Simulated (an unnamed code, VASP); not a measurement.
# Two plane-wave programs on GaN

```
Ga N
1.0
     0.00000    2.24915    2.24915
     2.24915    0.00000    2.24915
     2.24915    2.24915    0.00000
Ga N
1 1
Direct
  0.00000 0.00000 0.00000
  0.25000 0.25000 0.25000
```

The cell was built by a generator and needn't be a form met in nature.

Alike in both runs: functional PBEsol; k mesh 10 × 10 × 10; occupations gaussian, width 0.02 eV; no spin polarisation.

The unnamed code relaxed the structure, and its values are those at the end. VASP's run is a single point on that final structure, the one shown.

|  | VASP | unnamed code |
| --- | --- | --- |
| version | VASP 6.6.1 | unnamed code |
| potentials or method | VASP PAW PBE potentials, release 64 (Ga_d, N) | scalar-relativistic, plane waves, PAW |
| plane-wave cutoff (eV) | 520 | 420 |
| valence electrons in the cell | 18 | 18 |

VASP gave:

```
gap on the k mesh at the Fermi level (eV) : 1.72
least direct gap on the mesh (eV)         : 1.72
pressure (GPa)                            : -0.2
```

Which values does the unnamed code return?

gap on the k mesh at the Fermi level (eV): 1.70; least direct gap on the mesh (eV): 1.70; pressure (GPa): 0.0.

The unnamed code warned: «pseudo_functional_mismatch».

Caveats: the PAW data sets were made with another functional, which shifts forces and pressure a little (VASP). PBEsol gaps usually lie below the measured ones, often by a third to a half.

Time and hardware:

|  | unnamed code | VASP |
| --- | --- | --- |
| wall time | 2.1 s | not given |
| run on | 4 threads | 1 core |
| processor | Intel Xeon Gold 6455B (Sapphire Rapids) | Intel Xeon Platinum 8488C (Sapphire Rapids) |
| launch command | `dft run input.yaml --threads 4 --pin off --max-ram 10240MiB --backend cpu --events-out ev --progress --plain --runs-dir out` | `mpirun -np 1 vasp_std > vasp.out` |

Each time is that of a single run on a host shared with other jobs, which can slow it. The unnamed code's time covers its whole relaxation, of 4 steps. The unnamed code was a development build. These times show the scale of the cost.
